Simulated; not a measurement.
Computed with DFT PBE, scalar-relativistic, plane waves, PAW. Each cell gets a short relaxation within its symmetry: 420 eV, a coarse mesh through Γ, smearing of 0.2 eV, at most 16 steps to 0.08 eV/Å and 0.8 GPa. No spin polarisation. Energies are free energies per atom, good to about 0.1 eV/atom between metallic cells, end volumes are rough, and groups of ends are read at 0.1 Å.

Two trial cells of ZnSe7, not yet relaxed:

A.

```xyz
8
Lattice="5.8808 0.0000 0.0000 0.0000 5.8808 0.0000 0.0000 0.0000 5.8808" Properties=species:S:1:pos:R:3 pbc="T T T"
Zn    0.0000    0.0000    0.0000
Se    4.9118    2.9404    2.9404
Se    0.9691    2.9404    2.9404
Se    2.9404    4.9118    2.9404
Se    2.9404    0.9691    2.9404
Se    2.9404    2.9404    4.9118
Se    2.9404    2.9404    0.9691
Se    2.9404    2.9404    2.9404
```

B.

```xyz
8
Lattice="4.1633 -4.3048 0.0000 4.1633 4.3048 0.0000 0.0000 0.0000 7.3268" Properties=species:S:1:pos:R:3 pbc="T T T"
Zn    4.1633    0.0000    0.0000
Se    4.1633   -1.6802    3.6634
Se    4.1633    1.6802    3.6634
Se    2.0816    2.1524    1.3147
Se    2.0816   -2.1524    6.0121
Se    2.0816    2.1524    6.0121
Se    2.0816   -2.1524    1.3147
Se    0.0000    0.0000    0.0000
```

Task: Which is lower as given, and which after relaxing?

Result: As given, B is lower by 3.06 eV/atom. Relaxed, B is lower by 0.45 eV/atom, so the order holds. A goes from Pm-3m at 25.4 Å³/atom to Pm-3m at 58.6 Å³/atom and gains 3.10 eV/atom. B goes from Cmmm at 32.8 Å³/atom to Cmmm at 22.0 Å³/atom and gains 0.48 eV/atom. The closest pair in A goes from Se–Se at 1.94 Å to Se–Se at 2.27 Å. The closest pair in B goes from Se–Se at 2.63 Å to Se–Se at 2.68 Å. At the end: counting Se atoms around Zn (those within 1.25 times the shortest such distance or 1.15 times the sum of covalent radii; a plus sign parts nearer from farther groups; the shortest distance is added where it is long for a bond), A has Zn 24+8 from 5.6 Å and B has Zn 8+2+2 from 3.0 Å. A holds Se–Se pairs (shortest 2.27 Å); in B the shortest Se–Se distance is 2.68 Å, near bonding range too. The lowest end among all the guesses of this search lies 0.23 eV/atom under the better of the two.

Run times: of two of the runs behind this (PBE cell relaxation; inputs of 8 atoms), the shorter took 72 s of wall time and the longer 1.8 min, on one thread of Intel Xeon Platinum 8375C (Ice Lake). Launch command: `dft run input.yaml --threads 1 --pin off --max-ram 2560MiB --backend cpu --events-out ev --progress --plain --runs-dir out`. The hosts were shared, so the times are rough. The program was a development build.
